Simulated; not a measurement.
Computed with an electronic-structure code, DFT PBE, scalar-relativistic, plane waves, PAW, and for the lanthanide a 4f-in-core norm-conserving potential. Settings: cutoff 690 eV, Γ-centred meshes spaced at most about 0.3 Å⁻¹, and about 0.25 Å⁻¹ or finer for metals (2π included), Gaussian smearing. No spin polarisation.

All energies are static (0 K, no zero-point motion).

Two forms of Sm₂F were relaxed alike.

1.

```yaml
crystal:
  lattice:
    - [5.19638, 0.00000, 0.00000]
    - [-2.59819, 4.50019, 0.00000]
    - [0.00000, 0.00000, 3.28609]
  atoms:
    - { symbol: Sm, position: [0.33333, 0.66667, 0.50000] }
    - { symbol: Sm, position: [0.66667, 0.33333, 0.50000] }
    - { symbol: F, position: [0.00000, 0.00000, 0.50000] }
```

2.

```yaml
crystal:
  lattice:
    - [3.81297, 0.00000, 0.00000]
    - [0.00000, 3.81297, 0.00000]
    - [0.00000, 0.00000, 5.62208]
  atoms:
    - { symbol: Sm, position: [0.00000, 0.50000, 0.25113] }
    - { symbol: Sm, position: [0.50000, 0.00000, 0.74887] }
    - { symbol: F, position: [0.00000, 0.00000, 0.00000] }
```

Task: Which would you expect to be lower, and how large is the difference?

Result: Cell 2 is lower, by 1.29 eV/atom. Cell 1 has space group P6/mmm (No. 191), 25.6 Å³/atom and no gap on its mesh; cell 2 has space group P-4m2 (No. 115), 27.2 Å³/atom and no gap. Counting F atoms around Sm (those within 1.25 times the shortest such distance or 1.15 times the sum of covalent radii, 1.27 where that leaves under three), cell 1 has Sm 3 and cell 2 has Sm 2. The lower one is the more open, so pressure narrows the difference. In cell 1, around Sm lie 3 Sm at 3.00 Å, 3 F at 3.00 Å and 2 Sm at 3.29 Å; around F lie 6 Sm at 3.00 Å and 2 F at 3.29 Å. In cell 2, Sm has 2 F at 2.37 Å and 12 Sm at 3.81–3.90 Å; around F lie 4 Sm at 2.37 Å. Both come from invented guesses.

In P6/mmm, P-4m2 an odd number of valence electrons (the lanthanide is held trivalent, its 4f shell in the core) allows no gap without spin; another valence of the lanthanide, a larger cell or a magnetic state could open one. Cells relaxed within their symmetry can be saddle points.

The lanthanide is trivalent by construction, without f bands, f moments or other valences.
